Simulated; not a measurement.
## VAs: settings compared

Run with:

```bash
dft run input.yaml --threads 1 --pin off --max-ram 2560MiB --backend cpu --events-out ev --progress --plain --runs-dir out
```

The input file (plane waves):

```yaml
crystal:
  lattice:
    - [2.82604315, 2.82604315, 0.0]
    - [-2.82604315, 2.82604315, 0.0]
    - [0.0, 0.0, 5.65208631]
  atoms:
    - { symbol: V, position: [0.0, 0.0, 0.0], spin: -2.2 }
    - { symbol: V, position: [0.5, 0.5, 0.5], spin: -2.2 }
    - { symbol: As, position: [0.5, 0.0, 0.25], spin: 0.3 }
    - { symbol: As, position: [0.0, 0.5, 0.75], spin: 0.3 }
kpoints:
  mp_grid: { grid: [5, 5, 3], shift: [0, 0, 0] }
magnetization:
  spin_polarized: true
scf:
  occupations: { method: gaussian, width: 0.0258 }
hamiltonian:
  pseudopotentials: { kind: paw }
  xc: pbe
  hubbard:
    sites: [{ species: V, l: d, u_eff: 5.86 }]
    projectors: all-electron-ortho-atomic
basis:
  ecutwfc: 420
output:
  forces: true
  stress: true
  eigenvalues: true
```

Origin of the cell: a known structure type with other elements, at an estimated volume, so it need not be a known compound.

Output of this run (shortened):

```
V: projections on atomic orbitals take those of the free atom [Ne] 3s2 3p6 3d3 4s2, of charge +0.00 (hamiltonian.pseudopotentials.projection_atoms); the dataset's partial waves leave at most […]
As: projections on atomic orbitals take those of the free atom [Ar] 3d10 4s2 4p3, of charge +0.00 (hamiltonian.pseudopotentials.projection_atoms); the dataset's partial waves leave at most 1. […]
Pseudopotentials: kind: paw
Pseudopotential: V, paw, valence charge 13, recommended cutoff 420 eV (normal), V.paw
Pseudopotential: As, paw, valence charge 15, recommended cutoff 420 eV (normal), As.paw
Functional definition: PBE
  exchange = pbe_x(kappa = kappa, mu = beta*pi^2/3)
  correlation = pbe_c(beta = beta)
Crystal: 4 atoms, lattice volume = 90.281 Å³
Basis set: ecut = 420 eV, 1787 PW (Γ), exchange–correlation on 54×54×80 points (8 copies of the dense FFT grid, shifted against one another)
Bands: 37, of which v1, the nominal top of the filled ones, is band 28 counted from 1 (27 counted from 0)
Symmetry: 16 space group operations
[… 8 lines left out …]
Initial density: superposition of atomic densities (chi_scale 0.1, normalization cell)
Starting moments: Σ|m| = 5 μB on 4 of 4 sites
Functional: x = pbe(κ = 0.804, μ = 0.219515), c = pbe(β = 0.066725)
SCF iter   1: F=—  HF=-15526.127887 eV  Δρ=3.29e-2  dr2=2.03e0  dr2_m=4.17e-1  M=-4.000 μB ∫|m|=5.465 μB
SCF iter   2: F=—  HF=-15526.759498 eV  Δρ=1.98e-2  dr2=9.66e-1  dr2_m=9.21e-2  M=-4.000 μB ∫|m|=6.173 μB  defer=58
SCF iter   3: F=—  HF=-15527.137247 eV  Δρ=1.60e-2  dr2=6.70e-1  dr2_m=2.28e-2  M=-4.079 μB ∫|m|=6.424 μB  defer=58
SCF iter   4: F=—  HF=-15527.452638 eV  Δρ=2.07e-2  dr2=5.66e-1  dr2_m=5.64e-2  M=-4.000 μB ∫|m|=6.109 μB  defer=59
SCF iter   5: F=—  HF=-15527.624382 eV  Δρ=5.34e-3  dr2=3.32e-2  dr2_m=5.99e-3  M=-4.197 μB ∫|m|=6.271 μB  defer=58
[… 15 lines left out …]
SCF iter  21: F=—  HF=-15528.341950 eV  Δρ=4.52e-5  dr2=2.65e-6  dr2_m=3.33e-7  M=-4.000 μB ∫|m|=5.377 μB  defer=58
SCF iter  22: F=—  HF=-15528.341952 eV  Δρ=2.93e-5  dr2=9.78e-7  dr2_m=1.42e-7  M=-4.000 μB ∫|m|=5.376 μB  defer=58
SCF iter  23: F=—  HF=-15528.341955 eV  Δρ=1.68e-5  dr2=3.84e-7  dr2_m=5.22e-8  M=-4.000 μB ∫|m|=5.376 μB  defer=58
SCF iter  24: F=—  HF=-15528.341958 eV  Δρ=9.67e-6  dr2=4.44e-8  dr2_m=2.39e-8  M=-4.000 μB ∫|m|=5.376 μB
SCF iter  25: F=-15528.341958 eV  HF=-15528.341958 eV  Δρ=3.87e-6  dr2=1.32e-8  dr2_m=3.80e-9  M=-4.000 μB ∫|m|=5.377 μB
an SCF along what the orbitals of the run's state read of its open shells (or to have them read: on a GPU, or by another smearing), with 14 of the crystal's symmetry operations given up (24 k […]
SCF converged after 2 iterations
Stability not told: the SCF's own minimisation came to no verdict on its close; the lowest value that the minimisation read is 3.1e-2 (residual 5.8e-4): no lower mode is shown, and none is ruled out
Magnetization: -4.0000 μB (26.0000 up, 30.0000 down)
Absolute magnetization: 6.0821 μB (∫|ρ↑−ρ↓|, with the PAW one-centre terms)
Spin contamination: 0.9279 ħ² per cell (⟨S²⟩ above its minimum at these occupations)
Per-site moments (μB) at R_I (Å): [(-2.199083, 1.009563), (-2.199083, 1.009563), (0.317874, 1.009563), (0.317874, 1.009563)]
Free energy (F): -15528.544112 eV
Harris-Foulkes:  -15528.544112 eV  (|F-HF|=8.60e-10)
Internal energy: -15528.543722 eV  (E = F + TS)
E sigma→0 (E₀):  -15528.543917 eV
Entropy (-TS):   -0.000390 eV (-0.097 meV/atom)
Fermi energy:    8.332090 eV
--- Per-component energies (eV) ---
  E_band       = -978.217530
  E_kinetic    = 878.041715
  E_local      = -6543.999900  (includes V_loc(G=0)·N_el)
  E_nonlocal   = -1422.760285
  E_hartree    = 3271.956369
  E_xc         = -417.499115
  E_vxc        = -486.408271  (∫ρ·V_xc dr)
  E_hubbard    = 5.357317  (on-site DFT+U / exact-exchange correction)
  E_vhub       = -10.023628  (the Hubbard potential's part of the band-sum identity)
  E_paw        = -5900.643782  (= ΣΔE_a)
  E_vpaw       = 63.019875  (= ΣTr[D̂ρ^β])
  E_aug_tail   = 0.000531  (compensation charges beyond the density's cutoff)
  E_ewald      = -5398.996571
  E_smearing   = -0.000390  (= −TS)
[… 3 lines left out …]
  atom   1  V     -0.220729     0.220729     0.329464
  atom   2  V      0.220729    -0.220729     0.329464
  atom   3  As    -0.108378     0.108378    -0.329495
  atom   4  As     0.108378    -0.108378    -0.329495
  max |Σ_I F_I| component: 6.06e-5 eV/Å
--- Stress (GPa, compression-positive) ---
       13.486158       0.971726       0.000000
        0.971726      13.486158       0.000000
        0.000000       0.000000      14.060164
  P = ⅓ Tr σ = 13.6775 GPa (136.775 kbar)
Occupation matrices written to <dir>
```

The same input was run again with these changes:

1. `scf.mixing.preconditioner` default → resta
2. `scf.mixing.algorithm` default → anderson; `scf.mixing.beta` default → 0.7; `scf.mixing.ndim` default → 8
3. `hamiltonian.xc` pbe → revpbe; `scf.initial_density.chi_scale` default → 0.1; `basis.ecutwfc` 420 → "300 eV"
4. `kpoints.mp_grid.grid` [5, 5, 3] → [1, 1, 1]; `scf.max_iter` default → 75

```json
{"run": "base", "end": "converged", "SCF iterations": "46", "P (GPa)": "13.68", "max force component (eV/Å)": "0.329", "moment (μB)": "4.00", "ΔE(σ→0) (meV/atom)": "0"}
{"run": "1", "end": "converged", "SCF iterations": "44", "P (GPa)": "13.68", "max force component (eV/Å)": "0.330", "moment (μB)": "4.00", "ΔE(σ→0) (meV/atom)": "0.00"}
{"run": "2", "end": "converged", "SCF iterations": "45", "P (GPa)": "13.68", "max force component (eV/Å)": "0.329", "moment (μB)": "4.00", "ΔE(σ→0) (meV/atom)": "0.00"}
{"run": "3", "end": "converged", "SCF iterations": "38", "P (GPa)": "15.57", "max force component (eV/Å)": "0.341", "moment (μB)": "4.00", "ΔE(σ→0) (meV/atom)": "–"}
{"run": "4", "end": "converged", "SCF iterations": "41", "P (GPa)": "9.48", "max force component (eV/Å)": "0.000", "moment (μB)": "4.00", "ΔE(σ→0) (meV/atom)": "383.15"}
```

Energies are compared only where functional, datasets, charge and starting cell are the same.

Not properties of the system: run 3 (too coarse or loose: `basis.ecutwfc` = "300 eV"), run 4 (one k-point for a small cell).

Caveats of the base run: one start, so the magnetic state may not be the lowest; the k mesh is coarse if the cell is a metal.

Run 3: forces of this functional can be a tenth off on datasets made under PBE; the cutoff lies below the datasets' advice.

The base run took 4.2 min on 1 thread of Arm Neoverse V2, with other jobs on the host, peak memory 0.7 GiB, from the program's own first density.
